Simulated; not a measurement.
A relaxed cell of HfSiO₄ is given with its symmetry left out. The cell was found from a structure generator's guess, not taken from experiment.

The calculation used an electronic-structure code, DFT PBE, scalar-relativistic, plane waves, PAW. Cutoff 420 eV, Γ-centred mesh, Gaussian smearing, no spin polarisation.

```
CELL_PARAMETERS angstrom
-2.91621 2.91621 4.13181
2.91621 -2.91621 4.13181
2.91621 2.91621 -4.13181
ATOMIC_POSITIONS crystal
Hf 0.25000 0.75000 0.50000
Si 0.00000 0.00000 0.00000
O 0.65752 0.87858 0.76433
O 0.12142 0.88575 0.77895
O 0.11425 0.89319 0.23567
O 0.10681 0.34248 0.22105
```

Formation energies are uncorrected and refer to the elements' standard structures at the same level (O₂ as a molecule).

Task: What space group does it have?

Result: I-4 (No. 82). Conventional cell: a = 5.832 Å, c = 8.264 Å. Around Hf lie 4 O at 1.94 Å; Si has 4 O at 1.63 Å; O is surrounded by 1 Si at 1.63 Å and 1 Hf at 1.94 Å.

Task: How far does it lie from the elements in energy?

Result: −3.027 eV/atom. Whether it is stable depends on the other phases of the system, which aren't compared here.

Task: Is it a metal?

Result: No, the gap on the 6×6×6 mesh is 4.77 eV.

The last run used a 6×6×6 mesh for its 6-atom cell and Gaussian smearing of 0.02 eV. Spin–orbit coupling, which can matter for Hf, is left out. Kohn–Sham gaps at this level usually fall short of measured ones. A later test with randomly moved atoms came back to the same energy, though modes that don't fit the test's cell weren't probed.

Wall time of the runs with 6 atoms in the input, where recorded: PBE single point, 15 s; PBE cell relaxation (2 runs), 1.7 to 8.9 min each. They ran on one thread of Intel Xeon at 2.5 GHz (Skylake/Cascade Lake). Launch command: `dft run input.yaml --threads 1 --pin off --max-ram 2560MiB --backend cpu --events-out ev --progress --plain --runs-dir out`. This isn't a like-for-like benchmark. The hosts were shared with other jobs. The program was a development build.
